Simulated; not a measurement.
**CaCdSn, a known structure type with other elements, at an estimated volume**

```
Ca Cd Sn
1.0
     4.89695    0.00000    0.00000
    -2.44848    4.24089    0.00000
     0.00000    0.00000    8.02448
Ca Cd Sn
2 2 2
Direct
  0.00000 0.00000 0.24700
  0.00000 0.00000 0.74700
  0.33330 0.66670 0.05180
  0.66660 0.33330 0.55180
  0.33330 0.66670 0.46700
  0.66660 0.33330 0.96700
```

The numbers come from plane-wave PAW DFT: r2SCAN, no spin polarisation, 500 eV, 8×8×4 Γ-centred k points, fermi-dirac occupations (width 0.1 eV). Nothing was relaxed.

**Charges.** Bader charges in e: Ca +1.39, Cd -0.34, Sn -1.05. In the mean Ca gives up most and Sn takes most.
**Contacts.** Cd–Sn at 2.91 Å: least valence density 0.27 e/Å³ and ELF 0.37 there. Ca–Cd at 3.23 Å: least valence density 0.09 e/Å³ and ELF 0.07 there. Ca–Sn at 3.33 Å: least valence density 0.10 e/Å³ and ELF 0.09 there. These are pseudo-fields; inside the PAW spheres they differ from the all-electron ones.
**Forces.** The largest is on Sn5 (and as large on other atoms): 0.25 eV/Å, components (0.00, 0.00, -0.25). It makes 104° with the line to a nearest neighbour, Cd4 at 2.91 Å.
**Formation energy.** -0.58 eV an atom against the elements' usual phases (free molecules for gases, crystals otherwise, with no correction for O₂ or N₂), so it is bound against them; other compounds may still compete. Relaxing would lower it.
**Stress.** The pressure is -1.9 GPa (compression positive), so with the atoms held at these fractions the cell would first shrink.
**At the Fermi level.** It is a metal, with about 0.32 states/eV a cell as the mean within 0.25 eV of the Fermi level.

Origin: a known structure type with other elements, at an estimated volume, so it need not be a known compound.

Run time, from a saved density: 77 s on 1 thread of Intel(R) Xeon(R) 6975P-C (Granite Rapids) (shared host), peak memory 1 GiB. The time holds forces, stress, Bader, DOS, bands, ELF.
